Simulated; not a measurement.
Structure optimisation: beryllium, simple cubic

All numbers below come from an electronic-structure code, DFT, BLYP, plane waves (420 eV) with PAW, scalar-relativistic. The PAW files were generated under PBE, with cores re-solved for the functional.

k-point mesh 15×15×15, Fermi-Dirac smearing 0.1 eV, no spin polarisation. Cell and atoms relax.

Starting structure:

```yaml
crystal:
  lattice:
    - [2.06156, 0.00000, 0.00000]
    - [0.00000, 2.06156, 0.00000]
    - [0.00000, 0.00000, 2.06156]
  atoms:
    - { symbol: Be, position: [0.00000, 0.00000, 0.00000] }
```

What cell does the relaxation end in?

Pm-3m with a = 2.191 Å; 10.51 Å³ per atom against 8.76 at the start (20.0 %).

How much energy does the relaxation gain?

80.9 meV per atom.

Timing: the BLYP relaxation behind this took 3 s on 2 threads (processor not recorded). The program was a development build.
